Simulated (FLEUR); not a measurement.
# Anisotropy, exchange couplings and Dzyaloshinskii–Moriya interaction of 1 ML V on W(001), 1 substrate layers with FLEUR

Aim: the anisotropy, exchange couplings and Dzyaloshinskii–Moriya interaction of 1 ML V on W(001), 1 substrate layers from single passes in the potential of one collinear state.

Calculated with FLEUR MaX-R8.1; LDA (VWN); all-electron FLAPW film, Dirac cores, scalar-relativistic bands.

### Step 1. Set-up

The cell holds 2 atoms: 1 W and 1 V. Cell: a = 3.165 Å, b = 3.165 Å, c = 15.529 Å, α = 90.0°, β = 90.0°, γ = 90.0°. Pseudomorphic film on a typed substrate lattice, hard-sphere layer spacings, unrelaxed. Vacuum lies along c.

Structure file:

```xyz
2
Lattice="3.1647 0.0000 0.0000 0.0000 3.1647 0.0000 0.0000 0.0000 15.5292" Properties=species:S:1:pos:R:3
W     0.0000    0.0000    7.0000
V     1.5823    1.5823    8.5292
```

### Step 2. Reference state

The force theorems are single passes in this state's potential, so it has to be converged first.

No symmetry is used, so that later steps may turn the spins freely; k and −k are joined. FLEUR takes the sheet as a true film: the images along c are dropped, heights are typed in bohr, and the vacuum on both sides is semi-infinite. inpgen writes inp.xml from crystal.txt; cutoffs, mixing, functional, smearing and local orbitals are then set in the file. The k list scf (kpts.xml, not shown) is a Γ-centred 10×10×1 mesh; where the ranks do not divide the number of points, some are split in two of half the weight.

inp.xml

```
<?xml version="1.0" encoding="UTF-8" standalone="no"?>
<fleurInput fleurInputVersion="0.39">
   <comment>
      VW
   </comment>
   <calculationSetup>
      <cutoffs Kmax="3.6" Gmax="10.8" GmaxXC="10.8" numbands="0"/>
      <scfLoop itmax="120" minDistance="0.00002" maxIterBroyd="15" imix="Anderson" alpha="0.03" precondParam="0.0" spinf="2.0" sdNocoIR="T"/>
      <coreElectrons ctail="F" frcor="F" kcrel="0" coretail_lmax="0"/>
      <xcFunctional name="vwn" relativisticCorrections="F"/>
      <magnetism jspins="2" l_noco="F" l_ss="F">
         <qss>0.0 0.0 0.0</qss>
         <mtNocoParams l_mperp="F" l_mtNocoPot="F" l_relaxSQA="F" mag_mixing_scheme="0" mix_RelaxWeightOffD="1.0" l_constrained="F" mix_constr="1.0"/>
         <sourceFreeMag l_sourceFree="F" l_scaleMag="F" mag_scale="1.0"/>
      </magnetism>
      <soc l_soc="F" theta="0.0" phi="0.0" spav="F"/>
      <expertModes spex="0" secvar="F"/>
      <geometryOptimization l_f="F" forcealpha="1.0" forcemix="BFGS" epsdisp="0.00001" epsforce="0.00001"/>
      <ldaU l_linMix="F" mixParam="0.05" spinf="1.0"/>
   </calculationSetup>
   <cell>
      <bzIntegration valenceElectrons="27.0" mode="hist" fermiSmearingEnergy="0.00110248">
         <kPointListSelection listName="scf"/>
         <xi:include xmlns:xi="http://www.w3.org/2001/XInclude" href="kpts.xml"> </xi:include>
      </bzIntegration>
      <xi:include xmlns:xi="http://www.w3.org/2001/XInclude" href="sym.xml"> </xi:include>
      <filmLattice scale="1.0" dVac="8.55" dTilda="11.05">
         <bravaisMatrixFilm>
            <row-1>    5.9803973692603734     0.0000000000000000</row-1>
            <row-2>    0.0000000000000000     5.9803973692603734</row-2>
         </bravaisMatrixFilm>
         <vacuumEnergyParameters vacuum="1" spinUp="-.25" spinDown="-.25"/>
         <vacuumEnergyParameters vacuum="2" spinUp="-.25" spinDown="-.25"/>
      </filmLattice>
   </cell>
   <atomSpecies>
      <species name="Tungsten (1.001" element="W" atomicNumber="74">
         <mtSphere radius="2.43" gridPoints="803" logIncrement="0.017"/>
         <atomicCutoffs lmax="10" lnonsphr="8"/>
         <electronConfig flipSpins="F">
            <coreConfig>(1s1/2) (2s1/2) (2p1/2) (2p3/2) (3s1/2) (3p1/2) (3p3/2) (4s1/2) (3d3/2) (3d5/2) (4p1/2) (4p3/2) (4d3/2) (4d5/2) (4f5/2) (4f7/2)</coreConfig>
            <valenceConfig>(5s1/2) (5p1/2) (5p3/2) (6s1/2) (5d3/2) (5d5/2)</valenceConfig>
            <stateOccupation state="(5d3/2)" spinUp="0.8" spinDown="0.8"/>
            <stateOccupation state="(5d5/2)" spinUp="1.7005" spinDown="0.6995"/>
         </electronConfig>
         <energyParameters s="6" p="6" d="5" f="5"/>
         <lo type="SCLO" l="0" n="5" eDeriv="0"/>
         <lo type="SCLO" l="1" n="5" eDeriv="0"/>
      </species>
      <species name="Vanadium (1.500" element="V" atomicNumber="23">
         <mtSphere radius="2.43" gridPoints="803" logIncrement="0.015"/>
         <atomicCutoffs lmax="10" lnonsphr="8"/>
         <electronConfig flipSpins="F">
            <coreConfig>(1s1/2) (2s1/2) (2p1/2) (2p3/2)</coreConfig>
            <valenceConfig>(3s1/2) (3p1/2) (3p3/2) (4s1/2) (3d3/2) (3d5/2)</valenceConfig>
            <stateOccupation state="(3d3/2)" spinUp="0.6" spinDown="0.6"/>
            <stateOccupation state="(3d5/2)" spinUp="1.65" spinDown="0.15"/>
         </electronConfig>
         <energyParameters s="4" p="4" d="3" f="4"/>
         <lo type="SCLO" l="0" n="3" eDeriv="0"/>
         <lo type="SCLO" l="1" n="3" eDeriv="0"/>
      </species>
   </atomSpecies>
   <atomGroups>
      <atomGroup species="Tungsten (1.001">
         <filmPos label="                   1">.0000000000 .0000000000 -1.4448739403</filmPos>
         <force calculate="T" relaxXYZ="TTT"/>
         <nocoParams  alpha="0.0" beta="0.0"/>
      </atomGroup>
      <atomGroup species="Vanadium (1.500">
         <filmPos label="                   2">1.000/2.000 1.000/2.000 1.4448739403</filmPos>
         <force calculate="T" relaxXYZ="TTT"/>
         <nocoParams  alpha="0.0" beta="0.0"/>
      </atomGroup>
   </atomGroups>
   <output dos="F" band="F" slice="F">
      <bandDOS minEnergy="-.5*Htr" maxEnergy="0.5*Htr" sigma="0.015" storeEVData="T"/>
      <plotting iplot="0" polar="F">
         <plot TwoD="T" vec1="  1.0  0.0  0.0" vec2="  0.0  1.0  0.0" vec3="  0.0  0.0  1.0" zero="  0.0  0.0 -0.5" file="plot"/>
      </plotting>
      <moessbauerParams electricFieldGradient="F" isomerShift="F" coreHyperfine="F" valenceHyperfine="F"/>
   </output>
</fleurInput>
```

crystal.txt

```
VW
&input film=T cartesian=F /
3.16469000000  0.00000000000  0.00000000000
0.00000000000  3.16469000000  0.00000000000
0.00000000000  0.00000000000  1.00000000000
1.8897261246
1.0 1.0 1.0

2
74 0.00000000000  0.00000000000  -1.44487394029 : 1.001
23 0.50000000000  0.50000000000  1.44487394029 : 1.500

&kpt div1=10 div2=10 div3=1 gamma=T /
```

On the command line:

```sh
> OMP_NUM_THREADS=1 inpgen -f crystal.txt -nosym -noco > inpgen.log  # inp.xml is then edited as shown
> OMP_NUM_THREADS=1 mpirun -n 8 fleur_MPI > fleur.log
```

The log of the run:

```text
Welcome to FLEUR        (www.flapw.de)
      MaX-Release 8.1          (www.max-centre.eu)

 ========== k-point set info ==========
 Selected k-point list: scf
 k-point list type: mesh
 0 x 0 x 0
 Number of k points: 56

 ------------Calculation Setup---------------------------
 Number of MPI-tasks      :            8
 Number of PE/node        :            8
 Number of OMP-threads    :            1
 k-points in parallel     :            8
 pe's per k-point         :            1
 No of k-point loops      :            7
 Eigenvalue solver        :       lapack
 Number of basis functions:          333
 Approximate size of matrices (H+S) per k-point:         0.003 GB
 --------------------------------------------------------
 Iteration:     1   Distance:      13.85651274 me/bohr^3
 Iteration:     2   Distance:      12.72994224 me/bohr^3
 Iteration:     3   Distance:      11.58341340 me/bohr^3
 Iteration:     4   Distance:       6.32913638 me/bohr^3
 Iteration:     5   Distance:       5.86200333 me/bohr^3
 Iteration:     6   Distance:       4.30913006 me/bohr^3
 Iteration:     7   Distance:       3.76077739 me/bohr^3
 Iteration:     8   Distance:       4.47278085 me/bohr^3
 Iteration:     9   Distance:       2.14598495 me/bohr^3
 Iteration:    10   Distance:       1.94870745 me/bohr^3
[... 36 iterations left out ...]
 Iteration:    47   Distance:       0.00070969 me/bohr^3
 Iteration:    48   Distance:       0.00048658 me/bohr^3
 Iteration:    49   Distance:       0.00058612 me/bohr^3
 Iteration:    50   Distance:       0.00035898 me/bohr^3
 Iteration:    51   Distance:       0.00016669 me/bohr^3
 Iteration:    52   Distance:       0.00010718 me/bohr^3
 Iteration:    53   Distance:       0.00009690 me/bohr^3
 Iteration:    54   Distance:       0.00009478 me/bohr^3
 Iteration:    55   Distance:       0.00002248 me/bohr^3
 Iteration:    56   Distance:       0.00001931 me/bohr^3

 ********************************************************************
 Run finished successfully
 Stop message:
   all done
 ********************************************************************

--- out.xml (last complete iteration) ---
<iteration numberForCurrentRun="   56" overallNumber="   56">
         [... left out ...]
         <bandgap value="0.0000000000" units="eV"/>
         <sumValenceSingleParticleEnergies value="-31.1243209797" units="Htr"/>
         <FermiEnergy value="-0.1365056166" units="Htr"/>
         <valenceDensity>
            <mtCharges spin="1">
               <mtCharge atomType="1" total="5.4751115" s="1.1796674" p="3.0232629" d="1.2621814" f="0.0081304"/>
               <mtCharge atomType="2" total="6.3922230" s="1.1674868" p="3.0889440" d="2.1266426" f="0.0073320"/>
            </mtCharges>
            <mtCharges spin="2">
               <mtCharge atomType="1" total="6.0628130" s="1.1966342" p="3.0259213" d="1.8330410" f="0.0061645"/>
               <mtCharge atomType="2" total="5.1500996" s="1.1524478" p="3.0844712" d="0.9015764" f="0.0091205"/>
            </mtCharges>
            <spinDependentCharge spin="1" total="13.8131495" interstitial="1.7876080" mtSpheres="11.8673345" vacuum1="0.0853610" vacuum2="0.0728460"/>
            <spinDependentCharge spin="2" total="13.1868507" interstitial="1.8188400" mtSpheres="11.2129126" vacuum1="0.0393024" vacuum2="0.1157957"/>
            <totalCharge value="27.0000001993"/>
         </valenceDensity>
         [... left out ...]
         <allElectronCharges>
            <spinDependentCharge spin="1" total="48.8131495" interstitial="1.7916712" mtSpheres="46.8632713" vacuum1="0.0853610" vacuum2="0.0728460"/>
            <spinDependentCharge spin="2" total="48.1868507" interstitial="1.8230192" mtSpheres="46.2087334" vacuum1="0.0393024" vacuum2="0.1157957"/>
            <totalCharge value="97.0000002106"/>
         </allElectronCharges>
         <magneticMomentsInMTSpheres units="muBohr">
            <globalMagMoment atomType="1" vec="0.00000   0.00000  -0.58759"/>
            <localMagMoment atomType="1" vec="0.00000   0.00000  -0.58759"/>
            <globalMagMoment atomType="2" vec="0.00000   0.00000   1.24212"/>
            <localMagMoment atomType="2" vec="0.00000   0.00000   1.24212"/>
         </magneticMomentsInMTSpheres>
         <moessbauerParams unitsHFF="kG" unitsIS="e/bohr^3" unitsEFG="Htr/bohr^2">
         </moessbauerParams>
         <totalEnergy value="   -17103.9981415957" units="Htr">
            <sumOfEigenvalues value="   -10492.5440565199">
               <coreElectrons value="-10461.4197355402"/>
               <valenceElectrons value="-31.1243209797"/>
            </sumOfEigenvalues>
            <densityCoulombPotentialIntegral value="-29172.8991607914"/>
            <densityEffectivePotentialIntegral value="-29649.4537325731"/>
            <chargeDenXCDenIntegral value="-359.1606060848"/>
            <FockExchangeEnergyValence value="0.0000000000"/>
            <FockExchangeEnergyCore value="0.0000000000"/>
            <atomTypeDependentContributions atomType="1">
               <electronNucleiInteractionDifferentMTs value="20156.2558909972"/>
               <MadelungTerm value="-29.2484304118"/>
            </atomTypeDependentContributions>
            <atomTypeDependentContributions atomType="2">
               <electronNucleiInteractionDifferentMTs value="1124.7664046357"/>
               <MadelungTerm value="-5.0269051236"/>
            </atomTypeDependentContributions>
            <tkbTimesEntropy value="0.0003935494"/>
            <freeEnergy value="-17103.9985351452"/>
            <extrapolationTo0K value="-17103.9983383705"/>
         </totalEnergy>
         <densityConvergence units="me/bohr^3">
            <chargeDensity spin="1" distance="0.0000108710"/>
            <chargeDensity spin="2" distance="0.0000156819"/>
            <overallChargeDensity distance="0.0000193144"/>
            <spinDensity distance="0.0000188457"/>
         </densityConvergence>
      </iteration>
```

The job ended after 2 min (8 MPI ranks of Intel Xeon 6975P-C (Granite Rapids), shared host; peak memory 1.5 GiB; 16 min of CPU time).

Read from the output:

- free energy: -465423.5105 eV
- program's band gap on this mesh (in a metal only a level spacing): 0 eV
- magnetization: 0.6263 μB
- final state: ferrimagnetic
- largest moment: 1.242 μB

The typed pattern was not kept: a seeded moment turned or collapsed.

After 56 cycles the largest moment stands at 1.24 μB.

### Step 3. Energy against the direction of the moments

Anisotropy is a small difference, so it is taken from sums over occupied states at a frozen potential, where most errors cancel.

One pass with spin–orbit coupling for each direction, from the saved density. The k list mae (kpts.xml, not shown) is a Γ-centred 20×20×1 mesh.

inp.xml: that of step 2 with these lines changed.

```diff
@@ -6,4 +6,4 @@
    <calculationSetup>
-      <cutoffs Kmax="3.6" Gmax="10.8" GmaxXC="10.8" numbands="0"/>
-      <scfLoop itmax="120" minDistance="0.00002" maxIterBroyd="15" imix="Anderson" alpha="0.03" precondParam="0.0" spinf="2.0" sdNocoIR="T"/>
+      <cutoffs Kmax="3.6" Gmax="10.8" GmaxXC="10.8" numbands="75"/>
+      <scfLoop itmax="1" minDistance="0.00002" maxIterBroyd="15" imix="Anderson" alpha="0.03" precondParam="0.0" spinf="2.0" sdNocoIR="T"/>
       <coreElectrons ctail="F" frcor="F" kcrel="0" coretail_lmax="0"/>
@@ -15,3 +15,3 @@
       </magnetism>
-      <soc l_soc="F" theta="0.0" phi="0.0" spav="F"/>
+      <soc l_soc="T" theta="0.0" phi="0.0" spav="F"/>
       <expertModes spex="0" secvar="F"/>
@@ -22,3 +22,3 @@
       <bzIntegration valenceElectrons="27.0" mode="hist" fermiSmearingEnergy="0.00110248">
-         <kPointListSelection listName="scf"/>
+         <kPointListSelection listName="mae"/>
          <xi:include xmlns:xi="http://www.w3.org/2001/XInclude" href="kpts.xml"> </xi:include>
@@ -82,2 +82,5 @@
    </output>
+   <forceTheorem>
+      <MAE theta="0.0 1.5707963 1.5707963 0.5235988 1.0471976" phi="0.0 0.0 1.5707963 0.0 0.0"/>
+   </forceTheorem>
 </fleurInput>
```

On the command line:

```sh
> OMP_NUM_THREADS=1 mpirun -n 8 fleur_MPI -warn_only > fleur.log
```

The log of the run:

```text
[banner, memory and clock lines left out]
Welcome to FLEUR        (www.flapw.de)
      MaX-Release 8.1          (www.max-centre.eu)

 ========== k-point set info ==========
 Selected k-point list: mae
 k-point list type: mesh
 0 x 0 x 0
 Number of k points: 400

 [... set-up left out ...]
 ********************************************************************
 Run finished successfully
 Stop message:
   Forcetheorem MAE
 ********************************************************************

--- out.xml (force theorem) ---
<Forcetheorem_MAE Angles="5" units="Htr">
            <Angle theta="0.0000000" phi="0.0000000" ev-sum="-31.153870133"/>
            <Angle theta="1.5707963" phi="0.0000000" ev-sum="-31.153789629"/>
            <Angle theta="1.5707963" phi="1.5707963" ev-sum="-31.153789629"/>
            <Angle theta="0.5235988" phi="0.0000000" ev-sum="-31.153854545"/>
            <Angle theta="1.0471976" phi="0.0000000" ev-sum="-31.153816849"/>
         </Forcetheorem_MAE>
```

Run time: 48 s. Hardware: 8 MPI ranks; peak memory 1.5 GiB; 6.4 min of CPU time.

Anisotropy energies, by row:

```tsv
axis	x	y	z	band energy less the first axis' (meV a cell)
z	0	0	1	0
x	1	0	0	2.191
y	0	1	0	2.191
30 degrees from z toward x	0.5	0	0.866	0.4242
60 degrees from z toward x	0.866	0	0.5	1.45
```

Shape anisotropy is not in these numbers.

### Step 4. Cone spirals, atoms 1 and 1, phase 0°

A narrow cone is a small rotation, for which the force theorem holds; spirals of any q fit in this cell.

The named atoms tilt by 20° and precess with wavevector q; single atoms give J_aa(q), pairs at phases 0° and 90° the two parts of J_ab(q). The points are the irreducible ones of a 6×6×1 mesh. The k list spirals (kpts.xml, not shown) is a Γ-centred 24×24×1 mesh.

inp.xml: that of step 3 with these lines changed.

```diff
@@ -6,3 +6,3 @@
    <calculationSetup>
-      <cutoffs Kmax="3.6" Gmax="10.8" GmaxXC="10.8" numbands="75"/>
+      <cutoffs Kmax="3.6" Gmax="10.8" GmaxXC="10.8" numbands="0"/>
       <scfLoop itmax="1" minDistance="0.00002" maxIterBroyd="15" imix="Anderson" alpha="0.03" precondParam="0.0" spinf="2.0" sdNocoIR="T"/>
@@ -10,3 +10,3 @@
       <xcFunctional name="vwn" relativisticCorrections="F"/>
-      <magnetism jspins="2" l_noco="F" l_ss="F">
+      <magnetism jspins="2" l_noco="T" l_ss="T">
          <qss>0.0 0.0 0.0</qss>
@@ -15,3 +15,3 @@
       </magnetism>
-      <soc l_soc="T" theta="0.0" phi="0.0" spav="F"/>
+      <soc l_soc="F" theta="0.0" phi="0.0" spav="F"/>
       <expertModes spex="0" secvar="F"/>
@@ -22,3 +22,3 @@
       <bzIntegration valenceElectrons="27.0" mode="hist" fermiSmearingEnergy="0.00110248">
-         <kPointListSelection listName="mae"/>
+         <kPointListSelection listName="spirals"/>
          <xi:include xmlns:xi="http://www.w3.org/2001/XInclude" href="kpts.xml"> </xi:include>
@@ -67,3 +67,3 @@
          <force calculate="T" relaxXYZ="TTT"/>
-         <nocoParams  alpha="0.0" beta="0.0"/>
+         <nocoParams  alpha="0.0" beta="0.3490659"/>
       </atomGroup>
@@ -83,3 +83,14 @@
    <forceTheorem>
-      <MAE theta="0.0 1.5707963 1.5707963 0.5235988 1.0471976" phi="0.0 0.0 1.5707963 0.0 0.0"/>
+      <spinSpiralDispersion>
+         <q>0.00000000 0.00000000 0.00000000</q>
+         <q>0.00000000 0.16666667 0.00000000</q>
+         <q>0.00000000 0.33333333 0.00000000</q>
+         <q>0.00000000 0.50000000 0.00000000</q>
+         <q>0.16666667 0.16666667 0.00000000</q>
+         <q>0.16666667 0.33333333 0.00000000</q>
+         <q>0.16666667 0.50000000 0.00000000</q>
+         <q>0.33333333 0.33333333 0.00000000</q>
+         <q>0.33333333 0.50000000 0.00000000</q>
+         <q>0.50000000 0.50000000 0.00000000</q>
+      </spinSpiralDispersion>
    </forceTheorem>
```

The log of the run:

```text
[banner, memory and clock lines left out]
Welcome to FLEUR        (www.flapw.de)
      MaX-Release 8.1          (www.max-centre.eu)
 qss = 0 ; not a spin-spiral!

 ========== k-point set info ==========
 Selected k-point list: spirals
 k-point list type: mesh
 0 x 0 x 0
 Number of k points: 576

 [... set-up left out ...]
 ********************************************************************
 Run finished successfully
 Stop message:
   Forcetheorem:SpinSpiralDispersion
 ********************************************************************

--- out.xml (force theorem) ---
<Forcetheorem_SSDISP qvectors="10" units="Htr">
            <Entry q="1" ev-sum="-31.1234403"/>
            <Entry q="2" ev-sum="-31.1234202"/>
            <Entry q="3" ev-sum="-31.1233953"/>
            <Entry q="4" ev-sum="-31.1233909"/>
            <Entry q="5" ev-sum="-31.1234055"/>
            <Entry q="6" ev-sum="-31.1233950"/>
            <Entry q="7" ev-sum="-31.1233889"/>
            <Entry q="8" ev-sum="-31.1233888"/>
            <Entry q="9" ev-sum="-31.1233880"/>
            <Entry q="10" ev-sum="-31.1233860"/>
         </Forcetheorem_SSDISP>
```

It took 3.6 min on 8 MPI ranks; peak memory 1.8 GiB.

Spiral energies, by row:

```tsv
q1	q2	q3	band energy less that at q = 0 (meV a cell)
0	0	0	0
0	0.1667	0	0.5469
0	0.3333	0	1.225
0	0.5	0	1.344
0.1667	0.1667	0	0.947
0.1667	0.3333	0	1.233
0.1667	0.5	0	1.399
0.3333	0.3333	0	1.401
0.3333	0.5	0	1.423
0.5	0.5	0	1.478
```

### Step 5. Cone spirals, atoms 2 and 2, phase 0°

inp.xml: that of step 4 with these lines changed.

```diff
@@ -67,3 +67,3 @@
          <force calculate="T" relaxXYZ="TTT"/>
-         <nocoParams  alpha="0.0" beta="0.3490659"/>
+         <nocoParams  alpha="0.0" beta="0.0"/>
       </atomGroup>
@@ -72,3 +72,3 @@
          <force calculate="T" relaxXYZ="TTT"/>
-         <nocoParams  alpha="0.0" beta="0.0"/>
+         <nocoParams  alpha="0.0" beta="0.3490659"/>
       </atomGroup>
```

The log of the run:

```text
[banner, memory and clock lines left out]
Welcome to FLEUR        (www.flapw.de)
      MaX-Release 8.1          (www.max-centre.eu)
 qss = 0 ; not a spin-spiral!

 ========== k-point set info ==========
 Selected k-point list: spirals
 k-point list type: mesh
 0 x 0 x 0
 Number of k points: 576

 [... set-up left out ...]
 ********************************************************************
 Run finished successfully
 Stop message:
   Forcetheorem:SpinSpiralDispersion
 ********************************************************************

--- out.xml (force theorem) ---
<Forcetheorem_SSDISP qvectors="10" units="Htr">
            <Entry q="1" ev-sum="-31.1234082"/>
            <Entry q="2" ev-sum="-31.1233483"/>
            <Entry q="3" ev-sum="-31.1232743"/>
            <Entry q="4" ev-sum="-31.1232397"/>
            <Entry q="5" ev-sum="-31.1233138"/>
            <Entry q="6" ev-sum="-31.1232798"/>
            <Entry q="7" ev-sum="-31.1232357"/>
            <Entry q="8" ev-sum="-31.1232638"/>
            <Entry q="9" ev-sum="-31.1232724"/>
            <Entry q="10" ev-sum="-31.1232661"/>
         </Forcetheorem_SSDISP>
```

Run time: 2.7 min. Hardware: 8 MPI ranks; peak memory 1.8 GiB.

Spiral energies, by row:

```tsv
q1	q2	q3	band energy less that at q = 0 (meV a cell)
0	0	0	0
0	0.1667	0	1.63
0	0.3333	0	3.644
0	0.5	0	4.585
0.1667	0.1667	0	2.569
0.1667	0.3333	0	3.494
0.1667	0.5	0	4.694
0.3333	0.3333	0	3.929
0.3333	0.5	0	3.695
0.5	0.5	0	3.867
```

(Continued in part 2 of 3.)

[Logs and program files are shortened in this print: banners, set-up blocks, solver, clock and traceback lines can be left out without a mark of their own.]

[Logs are printed without paths, hosts, clocks, repeated set-up lines and the standing remarks that a program may print on its own settings, such as how far it seeks lower states.]

[Hosts, paths, dates, database ids (printed as entryN), source tags and the programs' standing remarks are cut or masked in the printed files.]

[Where a cell is said to come from a database of computed structures, the database is the Materials Project.]
